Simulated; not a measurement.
# LaOF (PbFCl-type structure)

Computed with an electronic-structure code (plane waves, PAW, 420 eV cutoff): PBE, scalar-relativistic, no spin polarisation, Γ-centred 8×8×4 mesh, 0.05 eV Gaussian smearing; PAW files: the program's generated set soft_2.

```
La O F
1.0
     4.03967    0.00000    0.00000
     0.00000    4.03967    0.00000
     0.00000    0.00000    6.02154
La O F
2 2 2
Direct
  0.50000 0.00000 0.20511
  0.00000 0.50000 0.79489
  0.00000 0.00000 0.00000
  0.50000 0.50000 0.00000
  0.50000 0.00000 0.60817
  0.00000 0.50000 0.39183
```

The Crystallography Open Database holds a cell of this formula and space group, from which this one stands far in volume, proportions or bonds. The database's entry of this formula in the relaxed cell's space group, P4/nmm, has axes of 4.085 × 4.085 × 5.830 Å and 16.21 Å³/atom (2015), the relaxed one 4.040 × 4.040 × 6.022 Å and 16.38.

Elastic constants come from the stress of slightly strained cells with relaxed atoms, in GPa, Voigt order xx, yy, zz, yz, xz, xy in the Cartesian frame of the vectors above.

```
125  18  63   0   0   0
 18 125  63   0   0   0
 63  63 159   0   0   0
  0   0   0 -14   0   0
  0   0   0   0 -14   0
  0   0   0   0   0  42
```

Q: Is the crystal mechanically stable, and what are its polycrystalline moduli?

A: Unstable: the tensor has an eigenvalue of -14.1 GPa, so some strain lowers the energy and averaged moduli mean nothing. This holds for the static lattice at 0 K; thermal motion can hold such a phase at higher temperature.

Cost: 4.9 min on 4 threads of Arm Neoverse N1 (shared host), peak memory 0.61 GiB.

For elements this heavy, spin–orbit coupling would shift levels and gaps; it isn't included here.
